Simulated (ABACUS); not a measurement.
Crystal: PtRh.

```
Rh Pt
1.0
     0.00000    2.58333    2.58333
     2.58333    0.00000    2.58333
     2.58333    2.58333    0.00000
Rh Pt
1 1
Direct
  0.50000 0.50000 0.50000
  0.00000 0.00000 0.00000
```

The cell was built by a generator and needn't be a form met in nature.

Base run:

* Program: ABACUS 3.10.1
* Functional: RPBE
* Potentials or basis: SG15 ONCV 1.2 PBE
* Cutoff: 1211 eV
* Density cutoff: 4844 eV
* Basis: plane waves
* k mesh: 9 × 9 × 9
* Occupations: fermi-dirac, width 0.05 eV
* Spin: no spin polarisation

Its results: band gap on the k mesh none (metal or under the smearing width); pressure 4.4 GPa.

Q: The run is repeated on the same cell with these changes: functional from RPBE to PBEsol. What comes out?

A: Band gap on the k mesh none (metal or under the smearing width); pressure -7.7 GPa.

PBEsol binds more tightly than RPBE, so the same cell stands under less pressure.

Caveats: the potentials were made for another functional, which shifts forces and pressure.

Wall-clock times with 2 atoms in the input: RPBE single point, 15 s; PBEsol single point, 16 s. They ran on 4 MPI ranks of Intel Xeon Platinum 8375C (Ice Lake). Launch command: `OMP_NUM_THREADS=1 mpirun -np 4 abacus > log`. Each time covers all that its run computed. The hosts were shared with other jobs.
